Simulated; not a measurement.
All numbers below come from DFT PBE, scalar-relativistic, plane waves, PAW. All cells share a 420 eV cutoff and Γ-centred k meshes spaced at most about 0.3 Å⁻¹ (about 0.25 or finer for metals, 2π included). No spin polarisation.

Temperature and zero-point effects are left out.

Question: Which of these relaxed structures of Ta₂PbO₃ is the lowest in energy?
A. Space group P-6m2 (No. 187), hexagonal, a = 3.460 Å, c = 8.770 Å. Ta has 3 O at 2.02 Å, 3 O at 2.40 Å, 1 Ta at 2.66 Å, 6 Ta at 3.46 Å, 3 O at 3.54 Å and 3 Pb at 3.65 Å; around Pb lie 6 O at 3.43 Å, 6 Pb at 3.46 Å and 6 Ta at 3.65 Å; around O on a site of symmetry 3m lie 3 Ta at 2.02 Å, 3 O at 2.56 Å, 1 O at 3.19 Å and 3 Pb at 3.43 Å; around O on a site of symmetry -6m2 lie 6 Ta at 2.40 Å and 6 O at 2.56 Å.
B. Space group P6/mmm (No. 191), hexagonal, a = 6.651 Å, c = 2.957 Å. Around Ta lie 3 O at 1.92 Å, 2 Ta at 2.96 Å, 6 O at 3.53 Å, 3 Ta at 3.84 Å and 3 Pb at 3.84 Å; around Pb lie 2 Pb at 2.96 Å, 6 O at 3.33 Å and 6 Ta at 3.84 Å; around O lie 2 Ta at 1.92 Å, 2 O at 2.96 Å, 4 O at 3.33 Å and 2 Pb at 3.33 Å.

Answer: A. The other, B, lies 45 meV/atom higher. Counting O atoms around Pb and Ta (those within 1.25 times the shortest such distance or 1.15 times the sum of covalent radii; a plus sign parts nearer from farther groups; the shortest distance is added where it is long for a bond): A has Ta 3+3, Pb 6 from 3.4 Å; B has Ta 3, Pb 6 from 3.3 Å. Both come from invented guesses. The lowest form computed isn't among them: it has space group Pm (No. 6), 14.7 Å³/atom and lies 134 meV/atom below the best shown.

Spin–orbit coupling, which can matter for Pb and Ta, is left out. Cells relaxed within their symmetry can be saddle points. Some candidate types were left out of the draw beforehand, so a known form may be missing.
